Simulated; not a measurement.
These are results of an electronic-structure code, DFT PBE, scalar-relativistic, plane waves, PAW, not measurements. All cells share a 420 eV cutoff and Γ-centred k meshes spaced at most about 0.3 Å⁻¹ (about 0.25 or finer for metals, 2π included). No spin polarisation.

All energies are static (0 K, no zero-point motion).

Two relaxed structures of Sn2GeSe2:

A.

```yaml
crystal:
  lattice:
    - [-2.84904, 2.84904, 4.29972]
    - [2.84904, -2.84904, 4.29972]
    - [2.84904, 2.84904, -4.29972]
  atoms:
    - { symbol: Sn, position: [0.32467, 0.32467, 0.00000] }
    - { symbol: Sn, position: [0.67533, 0.67533, 0.00000] }
    - { symbol: Ge, position: [0.00000, 0.00000, 0.00000] }
    - { symbol: Se, position: [0.75000, 0.25000, 0.50000] }
    - { symbol: Se, position: [0.25000, 0.75000, 0.50000] }
```

B.

```yaml
crystal:
  lattice:
    - [-2.92266, 2.92266, 4.08356]
    - [2.92266, -2.92266, 4.08356]
    - [2.92266, 2.92266, -4.08356]
  atoms:
    - { symbol: Sn, position: [0.75000, 0.25000, 0.50000] }
    - { symbol: Sn, position: [0.25000, 0.75000, 0.50000] }
    - { symbol: Ge, position: [0.00000, 0.00000, 0.00000] }
    - { symbol: Se, position: [0.32708, 0.32708, 0.00000] }
    - { symbol: Se, position: [0.67292, 0.67292, 0.00000] }
```

Task: Which arrangement of the elements on these sites is preferred, and by what margin?

Result: A is lower, by 34 meV/atom. The two share one framework of sites and differ in which element sits where. A has space group I4/mmm (No. 139), 27.9 Å³/atom and no gap on its mesh; B has space group I4/mmm (No. 139), 27.9 Å³/atom and no gap. Counting Ge or Se atoms around Sn (for each partner element, those within 1.25 times its shortest distance or 1.15 times the sum of covalent radii, where it is the nearest in units of that sum or under 1.3), A has Sn 5 and B has Sn 4. Even the lower one lies +0.06 eV/atom against the reference forms of the elements (uncorrected), so neither is stable at this level. In A, Sn is surrounded by 1 Ge at 2.79 Å, 4 Se at 2.92 Å and 1 Sn at 3.02 Å; Ge has 2 Sn at 2.79 Å; around Se lie 4 Sn at 2.92 Å. In B, around Sn lie 4 Se at 2.99 Å; Ge has 2 Se at 2.67 Å; Se has 1 Ge at 2.67 Å, 1 Se at 2.82 Å and 4 Sn at 2.99 Å. Both come from invented guesses. The lowest form computed isn't among them: it has space group P-3m1 (No. 164), 25.6 Å³/atom and lies 191 meV/atom below the best shown.

The zero gap of I4/mmm at 27.9 Å³/atom may come from the functional, which often closes small gaps. Cells relaxed within their symmetry can be saddle points.
